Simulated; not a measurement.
# Au (sc type): a single-point run

The task is a single-point run on Au (sc type).

Method: DFT, PBE, PAW with the program's default frozen-core files, scalar-relativistic.

1 further run of the same task is left out (set aside as unsound or not needed).

## (1) The starting structure

It takes space group Pm-3m (No. 221, cubic). The conventional cell has a = 2.692 Å, b = 2.692 Å, c = 2.692 Å, α = 90.00°, β = 90.00°, γ = 90.00°. Au (site symmetry m-3m) has 6 Au at 2.69 Å as nearest neighbours.

Structure file:

```
CELL_PARAMETERS angstrom
2.69222 0.00000 0.00000
0.00000 2.69222 0.00000
0.00000 0.00000 2.69222
ATOMIC_POSITIONS crystal
Au 0.00000 0.00000 0.00000
```

## (2) The run

input.yaml

```yaml
crystal:
  lattice:
    - [2.6922198243, 0.0, 0.0]
    - [0.0, 2.6922198243, 0.0]
    - [0.0, 0.0, 2.6922198243]
  atoms:
    - { symbol: Au, position: [0.0, 0.0, 0.0] }
kpoints:
  mp_grid: { grid: [12, 11, 13] }
scf:
  occupations: { method: fermi_dirac, width: 0.08 }
  max_iter: 80
hamiltonian:
  xc: pbe
  pseudopotentials: { kind: paw }
output:
  forces: true
  stress: true
  eigenvalues: true
  efg: { contact_densities: true }
```

Launch:

```bash
$ dft run input.yaml --threads 1 --pin off --max-ram 2048MiB --backend cpu --events-out ev --progress --plain --runs-dir out
```

**Question.** How will this run end, and is anything wrong with its input?

The run converged and reported no error, with warnings (gradients without spin orbit, symmetry narrowed by mesh). Its log warns: «crystal.symmetry: narrowed to the stabiliser of the k-point mesh — unitary ops 48 → 8; excluded 40 operations that carry a point of the 12×11×13 mesh (shift [0, 0 ...»

The suspect setting: kpoints.mp_grid.grid is [12, 11, 13]. Unequal divisions along equivalent axes break the crystal's symmetry in the sampling.

Run again and compare: set kpoints.mp_grid.grid to [12, 12, 12].

Of two timed runs behind this, the shorter took 3.1 s of wall time and the longer 6.3 s, on one thread (processor not recorded). The program was a development build.
